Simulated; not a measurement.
Runs of the program on CoO. All rows change the cell; the cell of one of them follows. Symmetry: Pm-3m, No. 221, cubic system. The conventional cell has a = 2.571 Å, b = 2.571 Å, c = 2.571 Å, α = 90.00°, β = 90.00°, γ = 90.00°. Co (site symmetry m-3m) is surrounded by 8 O at 2.23 Å. Around O (site symmetry m-3m) lie 8 Co at 2.23 Å. Measurements of this composition are mostly on another form, of space group No. 225.

```csv
task,spin,U,k mesh,smearing,gap on the mesh (eV),pressure (GPa),moment (μB)
density of states,"collinear, antiferromagnetic start",Co d U = 8 eV,10 × 10 × 5,fermi-dirac 0.05 eV,2.09,28.5,0.00
single point,"collinear, ferrimagnetic start",Co d U = 7 eV,6 × 6 × 6,gaussian 0.05 eV,2.16,(b),0.00
density of states,"collinear, antiferromagnetic start",Co d U = 5 eV,10 × 10 × 5,fermi-dirac 0.05 eV,2.20,22.6,0.00
density of states,"collinear, antiferromagnetic start",Co d U = 6 eV,10 × 10 × 5,fermi-dirac 0.05 eV,2.17,24.6,0.00
single point,"collinear, antiferromagnetic start",Co d U = 6 eV,6 × 6 × 6,gaussian 0.05 eV,(c),(a),0.00
```

Alike in all rows: level PBE+U; potentials or basis built-in PAW; cell another cell of the same crystal, with 4 atoms; cutoff (eV) 420.

Estimate the missing entries.

(a) 24.7; (b) 26.7; (c) 2.21.

Caveats: the magnetic or orbital state may not be the lowest; odd divisions of the mesh miss points on the zone boundary, where band edges often lie, so the gap on the mesh can be too wide (some runs); the pressure on the cell as given is tens of GPa (some runs).

A k mesh can miss the band edges.

Cost: 5 timed runs behind this (inputs of 4 atoms) needed 4.5 to 17 s of wall time each (median 10 s), on 2 threads of AMD EPYC 7R43 (Zen 3) or Intel Xeon 6975P-C (Granite Rapids). Launch command: `dft run input.yaml --threads 2 --pin off --max-ram 5632MiB --backend cpu --events-out ev --progress --plain --runs-dir out`. The hosts were shared, and the program was a development build.
